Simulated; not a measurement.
The cell below belongs to a search over invented structures; it isn't taken from experiment.

Input and command of a plane-wave DFT calculation:

```yaml
crystal:
  lattice:
    - [2.6682966597, 0.0213078339, 0.0158445446]
    - [0.036906251, 4.6987430402, 0.0530510051]
    - [0.0369606944, 0.0714485385, 6.1783969686]
  atoms:
    - { symbol: Al, position: [0.4000438143, 0.5169876949, -0.0369177221] }
    - { symbol: Al, position: [-0.0382765332, -0.0034402674, 0.0115180449] }
    - { symbol: Ni, position: [0.9803940416, 0.2543531632, 0.698157898] }
    - { symbol: Ni, position: [0.5455487265, 0.8804655428, 0.6919147382] }
    - { symbol: Ni, position: [1.0257870363, 0.358247714, 0.3277152443] }
    - { symbol: Ni, position: [0.5865029145, 0.8267194857, 0.3076117967] }
basis:
  ecutwfc: 420
kpoints:
  mp_grid: { grid: [8, 6, 4] }
hamiltonian:
  xc: pbe
scf:
  occupations: { method: gaussian, width: 0.2 }
  lower_state_search: "off"
output:
  forces: true
  stress: true
  eigenvalues: true
relax:
  adjacent_minimum: "off"
  f_tol: 0.025
  max_steps: 60
  cell: { stress_tol: 0.25 }
```

```bash
dft run input.yaml --threads 1 --pin off --max-ram 2560MiB --backend cpu --events-out ev --progress --plain --runs-dir out
```

Processor: Intel(R) Xeon(R) 6975P-C (Granite Rapids), 1 thread, on a host shared with other jobs.

**Question.** Estimate time, memory and problem size.

**Answer.** About 3.1 min, peak memory 0.57 GiB. It solves 47 bands at 100 k points (after reduction by symmetry) with about 1405 plane waves (on the last cell), in 74 SCF iterations over 10 ionic steps.
